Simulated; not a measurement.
**NaTi2P3O12: Electrostatic potentials at the O nuclei**

Cell: a structure deposited in the COD, ions relaxed with PBE at fixed cell.

```cif
data_NaTi2P3O12
_symmetry_space_group_name_H-M 'R-3c:H'
_symmetry_Int_Tables_number 167
_cell_length_a 8.4854
_cell_length_b 8.4854
_cell_length_c 21.7994
_cell_angle_alpha 90.000
_cell_angle_beta 90.000
_cell_angle_gamma 120.000
loop_
_atom_site_label
_atom_site_type_symbol
_atom_site_symmetry_multiplicity
_atom_site_Wyckoff_symbol
_atom_site_fract_x
_atom_site_fract_y
_atom_site_fract_z
Na Na 6 b 0.0000 0.0000 0.5000
Ti Ti 12 c 0.0000 0.0000 0.6436
P P 18 e 0.9544 0.3333 0.0833
O13 O 36 f 0.8565 0.4957 0.9191
O25 O 36 f 0.8445 0.3160 0.0250
```

One atom of each set is listed; the run and its k-mesh use a cell of 36 atoms with edges of 8.76, 8.76, 8.76 Å.

Level of theory: DFT, r2SCAN, plane waves and PAW, scalar-relativistic, 500 eV cutoff, Γ-centred 4×4×4 k-points, Fermi–Dirac smearing 0.02 eV.

The potential at a nucleus is that of all electrons and the other nuclei. A higher potential binds the core electrons more strongly, so differences between sites of one element are the initial-state part of core-level shifts.

Task: Rank the O sites by the potential at the nucleus, lowest first, and give each against the lowest.
A. O25: 1 P at 1.54 Å, 1 Ti at 1.90 Å, angle 156°
B. O13: 1 P at 1.53 Å, 1 Ti at 1.97 Å, angle 142°; also 1 Na at 2.40 Å

Result: B (0.00 V), A (0.18 V).

The largest force is 0.5 eV/Å, so the atoms aren't at the calculated equilibrium and relaxing them would move these values.

Timing: the run behind this (36 atoms in its input) took 2.9 min (wall time) on one thread of Intel Xeon Platinum 8375C (Ice Lake). Command: `dft run input.yaml --threads 1 --pin off --max-ram 3072MiB --backend cpu --events-out ev --progress --plain --runs-dir out`. The host was shared, and the program was a development build.
